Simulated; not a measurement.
InBi as a honeycomb monolayer was relaxed with 5 functionals, cell and atoms free, the symmetry of the start kept (meshes: PBE 6×6×1, r2SCAN 6×6×1, PBEsol 6×6×1, LDA 6×6×1, HSE06 6×6×1). Note: simulated data, non-magnetic, for a generated structure that need not be the stable one.

The PBE result:
```yaml
crystal:
  lattice:
    - [4.81048, 0.00000, 0.00000]
    - [-2.40524, 4.16600, 0.00000]
    - [0.00000, 0.00000, 24.60000]
  atoms:
    - { symbol: In, position: [0.33333, 0.66667, 0.31596] }
    - { symbol: Bi, position: [0.66667, 0.33333, 0.35071] }
```
The sheet repeats along a and b alone.

The sheet's in-plane cell has a = 4.810 Å, b = 4.810 Å (γ = 120.0°), and its outermost atoms lie 0.85 Å apart along the normal. Around In lie 3 Bi at 2.91 Å; around Bi lie 3 In at 2.91 Å.

Task: How does the cell change with LDA?

Result: a = 4.673 Å; the area differs by -5.6 % from PBE's. In has 3 Bi at 2.82 Å; Bi has 3 In at 2.82 Å.

Task: How does the cell change with PBEsol?

Result: a = 4.723 Å; the area differs by -3.6 % from PBE's. In has 3 Bi at 2.85 Å; Bi has 3 In at 2.85 Å.

Task: Held at the r2SCAN cell, what mean stress do LDA and PBE find, and does its sign point to their own minimum?

Result: Yes. LDA -0.76 N/m, and its relaxed area is -3.1 % from r2SCAN's; PBE +0.62 N/m, and its relaxed area is +2.6 % from r2SCAN's. Compression counts positive, so a positive stress asks for a larger cell.

Run times: 7 timed runs behind this (inputs of 2 atoms) took 3.4 s to 2.7 min of wall time each (median 42 s), on 2 threads of AMD EPYC 7R13 (Zen 3), plus one NVIDIA H100 GPU for 5 of the runs. Among them: LDA single point, 3.4 s on 2 threads; HSE06 relaxation, 2.7 min on one NVIDIA H100 GPU, with 2 threads. The times give a sense of scale, and aren't a controlled comparison. The hosts were shared with other jobs. The program was a development build.
